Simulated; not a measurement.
Structure relaxation of CsHgCl₃

Theory: DFT PBE, scalar-relativistic, plane waves, PAW. Cutoff 420 eV, Γ-centred k mesh, Gaussian smearing, no spin polarisation in the final step.

CsHgCl₃ was placed on the calcite structure type (R-3c, No. 167), with Cs in place of Ca, Hg in place of C, Cl in place of O, at a guessed volume.

```
CELL_PARAMETERS angstrom
3.43500 1.98320 7.94225
-3.43500 1.98320 7.94225
0.00000 -3.96640 7.94225
ATOMIC_POSITIONS crystal
Cs 0.00000 0.00000 0.00000
Cs 0.50000 0.50000 0.50000
Hg 0.25000 0.25000 0.25000
Hg 0.75000 0.75000 0.75000
Cl 0.51200 0.98800 0.25000
Cl 0.25000 0.51200 0.98800
Cl 0.98800 0.25000 0.51200
Cl 0.48800 0.01200 0.75000
Cl 0.75000 0.48800 0.01200
Cl 0.01200 0.75000 0.48800
```

Cell and atoms relax at zero pressure; the relaxation can't lower the symmetry of the start. After a coarse first stage the cell is made exact in the group found at 0.06 Å.

The zero of energy is the elements' standard structures at the same level (Cl₂ as a molecule); no fitted shifts are applied.

**Question.** Describe the relaxed structure.

**Answer.** It keeps R-3c (No. 167). The result still has the calcite structure. Conventional cell: a = 8.111 Å, c = 25.111 Å. Cs is coordinated by 6 Cl at 3.53 Å; Hg has 3 Cl at 2.44 Å; Cl has 1 Hg at 2.44 Å.

```xyz
10
Lattice="4.0557 2.3416 8.3702 -4.0557 2.3416 8.3702 0.0000 -4.6831 8.3702" Properties=species:S:1:pos:R:3 pbc="T T T"
Cs    0.0000    0.0000    0.0000
Cs    0.0000    0.0000   12.5553
Hg    0.0000    0.0000    6.2776
Hg    0.0000    0.0000   18.8329
Cl   -1.6143    2.3416   14.6478
Cl   -1.2207   -2.5688   14.6478
Cl    2.8350    0.2273   14.6478
Cl    1.6143   -2.3416   10.4627
Cl    1.2207    2.5688   10.4627
Cl   -2.8350   -0.2273   10.4627
```

**Question.** What are its volume, energy, density and gap?

**Answer.** The volume per atom is 47.69 Å³. The density is 3.06 g/cm³. The energy over the elements is -1.211 eV/atom. The gap on the 6×6×6 mesh is 3.14 eV.

The final run used a 6×6×6 mesh on its 10-atom cell and 0.02 eV smearing. Spin–orbit coupling is left out. Symmetry constrained the relaxation, so the result can be a saddle point. The steps took roughly 5 core-minutes in all.